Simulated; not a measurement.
**GaF: equation of state with PBE**

The system is GaF.

```xyz
2
Lattice="0.0000 2.5770 2.5770 2.5770 0.0000 2.5770 2.5770 2.5770 0.0000" Properties=species:S:1:pos:R:3 pbc="T T T"
Ga    1.2885    1.2885    1.2885
F     0.0000    0.0000    0.0000
```

The cell was built by a generator and needn't be a form met in nature.

```yaml
Program: an electronic-structure code
Task: equation of state
Functional: PBE
Potentials_or_basis: all-electron LAPW, scalar-relativistic
Basis_error_allowed: 0.0005 eV/atom
k_mesh: 9 × 9 × 9
Occupations: fermi-dirac, width 0.05 eV
Spin: no spin polarisation
```

| Item | Value |
| --- | --- |
| Equilibrium volume | outside the volumes run |

Energy against volume, from the lowest point:
| volume (Å³/atom) | energy (meV/atom) |
| --- | --- |
| 16.086 | 188.15 |
| 16.428 | 148.01 |
| 16.771 | 111.76 |
| 17.113 | 79.11 |
| 17.455 | 49.76 |
| 17.797 | 23.48 |
| 18.140 | 0.00 |

All runs of the series together: 3.4 min on 1 thread of Intel(R) Xeon(R) Processor @ 2.50GHz (Skylake/Cascade Lake), on a shared host.
